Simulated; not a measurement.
Method: DFT PBE, scalar-relativistic, plane waves, PAW, and for the lanthanide a 4f-in-core norm-conserving potential. Settings: cutoff 690 eV, Γ-centred meshes spaced at most about 0.3 Å⁻¹ (2π included), Gaussian smearing. No spin polarisation.

Temperature and zero-point effects are left out.

Two forms of CsSmF₄ were relaxed alike.

1.

Space group P4/mmm (No. 123). a = 3.997 Å, b = 3.997 Å, c = 7.056 Å, α = 90.00°, β = 90.00°, γ = 90.00°
```tsv
atom	site	symmetry	x	y	z
Cs	1d	4/mmm	0.5000	0.5000	0.5000
Sm	1a	4/mmm	0.0000	0.0000	0.0000
F	4i	2mm.	0.5000	0.0000	0.8171
```

2.

Space group P4/mmm (No. 123). a = 6.147 Å, b = 6.147 Å, c = 3.270 Å, α = 90.00°, β = 90.00°, γ = 90.00°
| atom | site | symmetry | x | y | z |
| --- | --- | --- | --- | --- | --- |
| Cs | 1a | 4/mmm | 0.0000 | 0.0000 | 0.0000 |
| Sm | 1c | 4/mmm | 0.5000 | 0.5000 | 0.0000 |
| F | 4o | m2m. | 0.7823 | 0.5000 | 0.5000 |

Problem. Which form is favoured at zero pressure, and by what margin per atom?

Solution. Cell 1 is lower, by 0.36 eV/atom. Cell 1 has space group P4/mmm (No. 123), 18.8 Å³/atom and a gap of 5.73 eV on its mesh; cell 2 has space group P4/mmm (No. 123), 20.6 Å³/atom and a gap of 4.73 eV. Counting F atoms around Cs and Sm (those within 1.25 times the shortest such distance or 1.15 times the sum of covalent radii, 1.27 where that leaves under three; the shortest distance is added where it exceeds 1.18 times the sum of covalent radii), cell 1 has Cs 8, Sm 8 and cell 2 has Cs 16 from 3.7 Å, Sm 8. The denser one is the lower, and pressure would at first widen the difference. Both come from invented guesses. Checks on cell 1: no imaginary mode on a 2×2×1 q mesh.

Kohn–Sham gaps at this level usually fall short of measured ones. Cells relaxed within their symmetry can be saddle points.

The lanthanide is trivalent by construction, without f bands, f moments or other valences.
